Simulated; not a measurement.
Computed with an electronic-structure code, DFT PBE, scalar-relativistic, plane waves, PAW. All cells share a 420 eV cutoff and Γ-centred k meshes spaced at most about 0.3 Å⁻¹ (about 0.25 or finer for metals, 2π included). No spin polarisation.

Temperature and zero-point effects are left out.

Compare these two cells of Sn₂GeN₂, each relaxed at this level.

A.

```cif
data_structure
_symmetry_space_group_name_H-M 'P-3m1'
_symmetry_Int_Tables_number 164
_cell_length_a 3.3562
_cell_length_b 3.3562
_cell_length_c 9.0370
_cell_angle_alpha 90.000
_cell_angle_beta 90.000
_cell_angle_gamma 120.000
_cell_volume 88.15
loop_
_atom_site_label
_atom_site_type_symbol
_atom_site_symmetry_multiplicity
_atom_site_Wyckoff_symbol
_atom_site_fract_x
_atom_site_fract_y
_atom_site_fract_z
_atom_site_occupancy
Sn1 Sn 2 d 0.33333 0.66667 0.69445 1
Ge1 Ge 1 a 0.00000 0.00000 0.00000 1
N1 N 2 d 0.66667 0.33333 0.83361 1
```

B.

```cif
data_structure
_symmetry_space_group_name_H-M 'Cmmm'
_symmetry_Int_Tables_number 65
_cell_length_a 6.5222
_cell_length_b 8.9322
_cell_length_c 8.8887
_cell_angle_alpha 90.000
_cell_angle_beta 90.000
_cell_angle_gamma 90.000
_cell_volume 517.84
loop_
_atom_site_label
_atom_site_type_symbol
_atom_site_symmetry_multiplicity
_atom_site_Wyckoff_symbol
_atom_site_fract_x
_atom_site_fract_y
_atom_site_fract_z
_atom_site_occupancy
Sn1 Sn 4 k 0.00000 0.00000 0.23459 1
Sn2 Sn 4 j 0.50000 0.29756 0.50000 1
Ge1 Ge 4 i 0.50000 0.69998 0.00000 1
N1 N 4 l 0.50000 0.00000 0.30256 1
N2 N 4 l 0.50000 0.00000 0.82288 1
```

**Question.** Which form is favoured at zero pressure, and by what margin per atom?

**Answer.** B is lower, by 96 meV/atom. A has space group P-3m1 (No. 164), 17.6 Å³/atom and no gap on its mesh; B has space group Cmmm (No. 65), 25.9 Å³/atom and no gap. The shortest distance is 2.31 Å (Sn–N) in A and 1.12 Å (N–N) in B. B holds N–N pairs as short as in free N₂ molecules (shortest 1.12 Å); in A the shortest N–N distance is 3.36 Å. Even the lower one lies +0.43 eV/atom against the reference forms of the elements (uncorrected), so neither is stable at this level. In A, around Sn lie 3 N at 2.31 Å; Ge is surrounded by 6 N at 2.45 Å; around N lie 3 Sn at 2.31 Å and 3 Ge at 2.45 Å. In B, Sn on a site of symmetry mm2 is surrounded by 2 Ge at 2.75 Å, 2 Sn at 2.97 Å and 4 N at 3.30–3.32 Å; Ge is surrounded by 2 Sn at 2.75 Å and 2 N at 3.11 Å; around N on its first site lie 1 N at 1.12 Å and 4 Sn at 3.19–3.32 Å; 2 more sites not described. Both come from invented guesses. The lowest form computed isn't among them: it has space group P-3m1 (No. 164), 16.9 Å³/atom and lies 182 meV/atom below the best shown.

Weakly bound directions are ill-defined at this level, which has no dispersion term (P-3m1), and this can change margins and order among such cells. The zero gap of P-3m1 may come from the functional, which often closes small gaps. Cells relaxed within their symmetry can be saddle points. Some candidate types were left out of the draw beforehand, so a known form may be missing.
